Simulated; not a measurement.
# Structure relaxation of Nb2Cl

These are results of an electronic-structure code, DFT PBE, scalar-relativistic, plane waves, PAW, not measurements. Cutoff 420 eV, Γ-centred k mesh, Gaussian smearing, no spin polarisation in the final step.

Nb2Cl was placed on the Fe2P structure type (P-62m, No. 189), with Cl in place of P, Nb in place of Fe, at a guessed volume.

```
Nb Cl
1.0
     6.65690    0.00000    0.00000
    -3.32845    5.76504    0.00000
     0.00000    0.00000    3.89310
Nb Cl
6 3
Direct
  0.25600 0.00000 0.00000
  0.74399 0.74399 0.00000
  0.00000 0.25600 0.00000
  0.58901 0.00000 0.50000
  0.41099 0.41099 0.50000
  0.00000 0.58901 0.50000
  0.33333 0.66667 0.00000
  0.66667 0.33333 0.00000
  0.00000 0.00000 0.50000
```

Cell and atoms relax at zero pressure; the relaxation can't lower the symmetry of the start. After a coarse first stage the cell is made exact in the group found at 0.06 Å.

Energies over the elements count from the elements' standard structures at the same level (Cl₂ as a molecule), with no empirical corrections.

Q: Describe the relaxed structure.

A: It keeps P-62m (No. 189), but not the shape of the type it started on. Conventional cell: a = 7.821 Å, c = 2.921 Å. Nb on Wyckoff site f (3 atoms of the primitive cell) is coordinated by 2 Cl at 2.51 Å; Nb on Wyckoff site g (3 atoms of the primitive cell) is coordinated by 4 Cl at 2.81 Å, 8 Nb at 2.92–3.09 Å and 1 Cl at 3.09 Å; Cl on Wyckoff site c (2 atoms of the primitive cell) has 9 Nb at 2.81–2.93 Å and 2 Cl at 2.92 Å; around Cl on Wyckoff site b (1 atom of the primitive cell) lie 6 Nb at 2.51 Å, 2 Cl at 2.92 Å and 3 Nb at 3.09 Å.

```xyz
9
Lattice="7.8210 0.0000 0.0000 -3.9105 6.7732 0.0000 0.0000 0.0000 2.9213" Properties=species:S:1:pos:R:3 pbc="T T T"
Nb    2.0366    0.0000    0.0000
Nb    2.8922    5.0095    0.0000
Nb   -1.0183    1.7637    0.0000
Nb    4.7264    0.0000    1.4607
Nb    1.5473    2.6801    1.4607
Nb   -2.3632    4.0931    1.4607
Cl    0.0000    4.5155    0.0000
Cl    3.9105    2.2577    0.0000
Cl    0.0000    0.0000    1.4607
```

Q: What are its volume, energy, density and gap?

A: The volume per atom is 17.19 Å³, the density is 7.12 g/cm³ and the energy over the elements is 0.32 eV/atom. The gap on the 6×6×12 mesh is 0 eV (a metal).

The final run used a 6×6×12 mesh on its 9-atom cell and 0.10 eV smearing. The k mesh leaves about 4 meV/atom of noise in metals. Symmetry constrained the relaxation, so the result can be a saddle point.

Cost: 4 runs of about 3.1 core-minutes in all, on AMD EPYC 9R45 (Zen 5) (shared hosts).